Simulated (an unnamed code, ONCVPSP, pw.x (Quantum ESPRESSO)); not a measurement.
**From atom to crystal: ONCV potential for copper (Cu)**

copper, optimised norm-conserving Vanderbilt (ONCV), made with ONCVPSP 4.0.1.1 (patched build) (PBEsol, scalar-relativistic). Core [Ne], reference 3s2 3p6 3d10 4s1. Waves: 3s+4s: rc 1.10 bohr, ncon 3, nbas 7, qcut 13.3 1/bohr, 2 projectors; 3p: rc 1.15 bohr, ncon 4, nbas 7, qcut 11.7 1/bohr, 2 projectors, debl 3.9 Ha; 3d: rc 1.35 bohr, ncon 4, nbas 9, qcut 10.6 1/bohr, 2 projectors, debl 0.3 Ha. Local part: polynomial inside 1.05 bohr (lpopt 5, dvloc0 4 Ha). Core correction: Teter function, fcfact 4.75, rcfact 1.15.

Crystal test: fcc Cu in pw.x 7.5, no spin, 16³ k-points, Fermi–Dirac smearing 0.01 Ry, cutoffs 155/620 Ry. The reference is all-electron LAPW (unnamed code) with the same functional, mesh and smearing; V0 and B0 come from Birch–Murnaghan fits to the pressures at five volumes. Errors are pseudo minus all-electron; Δ is the rms difference of the E(V) curves that follow from these fits, minima aligned, over ±6 % about the mean V0. Mesh and smearing are coarse, so the numbers serve the comparison and aren't converged zero-temperature values; the lattice is a test structure that the element need not adopt.

All-electron: a0 = 3.564 Å (V0 = 11.32 Å³/atom), B0 = 167.7 GPa.

Q: How far does the potential miss the all-electron equation of state?

A: mean pressure error (GPa): +8.62; a0 (Å): 3.620; a0 error (%): +1.56; B0 error (%): +25.4; Δ (meV/atom): 20.8. This is a poor potential for the solid. Atomic configuration tests: 1 of 4 tests not solved or not reliable.

```tsv
V (Å³/atom)	P all-electron (GPa)	P pseudo (GPa)
10.789	9.10	18.24
11.073	3.92	13.87
11.357	-0.53	8.85
11.641	-4.36	3.71
11.925	-7.66	-1.09
```

Q: At the middle volume, how do free energy and pressure move when the wave cutoff is lowered (ecutrho kept at four times it)?

A:

```
cutoff (Ry)  shift of F (meV/atom)  shift of P (GPa)
         70               +16764.2          -1076.52
         93                +1099.9           -131.71
        124                  +22.4             -2.44
```

Input at the middle volume:

```
&control
  calculation='scf', prefix='x', pseudo_dir='./', outdir='./tmp', tstress=.true., disk_io='low'
/
&system
  ibrav=0, nat=1, ntyp=1, ecutwfc=155, ecutrho=620, nbnd=18,
  occupations='smearing', smearing='fd', degauss=0.01
/
&electrons
  conv_thr=1e-09, mixing_beta=0.4, electron_maxstep=70
/
ATOMIC_SPECIES
Cu 1.0 Cu.UPF
CELL_PARAMETERS angstrom
  0.00000000 1.78406721 1.78406721
  1.78406721 0.00000000 1.78406721
  1.78406721 1.78406721 0.00000000
ATOMIC_POSITIONS crystal
Cu 0.0000 0.0000 0.0000
K_POINTS automatic
16 16 16 0 0 0
```

```bash
pw.x < Cu.scf.in > Cu.scf.out
```

Lines of the output:

```
Message from routine setup:
     using ibrav=0 with symmetry is DISCOURAGED, use correct ibrav instead
     lattice parameter (alat)  =       4.7679  a.u.
     unit-cell volume          =      76.6408 (a.u.)^3
     number of electrons       =        19.00
     number of Kohn-Sham states=           18
     kinetic-energy cutoff     =     155.0000  Ry
     charge density cutoff     =     620.0000  Ry
     scf convergence threshold =      1.0E-09
     Exchange-correlation= PBESOL
     number of k points=   145  Fermi-Dirac smearing, width (Ry)=  0.0100
     iteration #  1     ecut=   155.00 Ry     beta= 0.40
     total energy              =    -387.72608206 Ry
     estimated scf accuracy    <       0.33450369 Ry
     iteration #  2     ecut=   155.00 Ry     beta= 0.40
     total energy              =    -387.81969710 Ry
     estimated scf accuracy    <       0.11544614 Ry
     iteration #  3     ecut=   155.00 Ry     beta= 0.40
     total energy              =    -387.83649225 Ry
     estimated scf accuracy    <       0.00209630 Ry
     iteration #  4     ecut=   155.00 Ry     beta= 0.40
     total energy              =    -387.83712945 Ry
     estimated scf accuracy    <       0.00096635 Ry
     iteration #  5     ecut=   155.00 Ry     beta= 0.40
     total energy              =    -387.83708286 Ry
     estimated scf accuracy    <       0.00022868 Ry
     iteration #  6     ecut=   155.00 Ry     beta= 0.40
     total energy              =    -387.83711556 Ry
     estimated scf accuracy    <       0.00000381 Ry
     iteration #  7     ecut=   155.00 Ry     beta= 0.40
     total energy              =    -387.83711646 Ry
     estimated scf accuracy    <       0.00000008 Ry
     iteration #  8     ecut=   155.00 Ry     beta= 0.40
     total energy              =    -387.83711641 Ry
     estimated scf accuracy    <       0.00000016 Ry
     iteration #  9     ecut=   155.00 Ry     beta= 0.40
     total energy              =    -387.83711643 Ry
     estimated scf accuracy    <          4.1E-09 Ry
     iteration # 10     ecut=   155.00 Ry     beta= 0.40
     the Fermi energy is    17.3964 ev
!    total energy              =    -387.83711643 Ry
     estimated scf accuracy    <          2.0E-10 Ry
     smearing contrib. (-TS)   =      -0.00138559 Ry
     The total energy is F=E-TS. E is the sum of the following terms:
     one-electron contribution =    -223.16031280 Ry
     hartree contribution      =     123.10403320 Ry
     xc contribution           =     -42.31228819 Ry
     ewald contribution        =    -245.46716304 Ry
     convergence has been achieved in  10 iterations
          total   stress  (Ry/bohr**3)                   (kbar)     P=       88.52
```

The run at the middle volume (145 k-points, 10 iterations) took about 66 s on one core of a shared host (Intel(R) Xeon(R) Platinum 8488C, 192 threads, 744 GiB, load 82).
